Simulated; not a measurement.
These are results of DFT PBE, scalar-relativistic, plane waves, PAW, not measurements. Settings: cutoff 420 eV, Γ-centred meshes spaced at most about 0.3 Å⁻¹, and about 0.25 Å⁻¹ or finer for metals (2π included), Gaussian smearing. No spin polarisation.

Each guess is relaxed in cell and atoms at zero pressure, on a coarse mesh first where it starts far from rest and then on a converged one. The steps can't lower the symmetry of the start, but it can rise. Energies are static (0 K, no zero-point motion).

Two unrelaxed guesses for Zr₂F₃:

Guess 1.

```
CELL_PARAMETERS angstrom
2.31523 1.33670 3.73695
-2.31523 1.33670 3.73695
0.00000 -2.67340 3.73695
ATOMIC_POSITIONS crystal
Zr 0.65982 0.65982 0.65982
Zr 0.34018 0.34018 0.34018
F 0.00000 0.00000 0.50000
F 0.50000 0.00000 0.00000
F 0.00000 0.50000 0.00000
```

Guess 2.

```
CELL_PARAMETERS angstrom
3.13772 0.00000 0.00000
0.00000 3.13772 0.00000
0.00000 0.00000 6.41369
ATOMIC_POSITIONS crystal
Zr 0.50000 0.00000 0.26216
Zr 0.00000 0.50000 0.73784
F 0.00000 0.50000 0.36525
F 0.50000 0.00000 0.63475
F 0.50000 0.50000 0.00000
```

Task: Which guess leads to the lower structure, and by how much?

Result: Guess 1 ends lower, by 27 meV/atom. Guess 1: R-3m at 13.9 Å³/atom → R-3m at 17.5 Å³/atom; Guess 2: P-4m2 at 12.6 Å³/atom → P-4m2 at 13.8 Å³/atom. Counting F atoms around Zr (those within 1.25 times the shortest such distance or 1.15 times the sum of covalent radii, 1.27 where that leaves under three), the end of guess 1 has Zr 3 and the end of guess 2 has Zr 7. End of guess 1. Conventional cell: a = 7.079 Å, c = 6.040 Å. Around Zr lie 3 F at 2.13 Å, 1 Zr at 2.84 Å and 1 Zr at 3.20 Å; around F lie 2 Zr at 2.13 Å. End of guess 2. Conventional cell: a = 3.156 Å, c = 6.940 Å. Zr has 3 F at 2.30–2.34 Å, 4 F at 2.55 Å and 4 Zr at 3.16 Å; F on a site of symmetry 2mm has 1 Zr at 2.34 Å, 4 F at 2.49 Å and 4 Zr at 2.55 Å; F on a site of symmetry -4m2 has 4 Zr at 2.30 Å.

Ends held by symmetry can be saddle points. Neither end is the lowest form computed: that has space group P-3m1 (No. 164) and lies 227 meV/atom below the better end. For metals, differences of a few meV/atom aren't resolved. In R-3m, P-4m2 an odd number of electrons in the primitive cell allows no gap without spin; a larger cell or a magnetic state could open one. A magnetic state wasn't ruled out in cells without spin, among them R-3m, P-4m2.

Some structure types and database cells were kept out of the candidates from the start, so a known form may be missing.
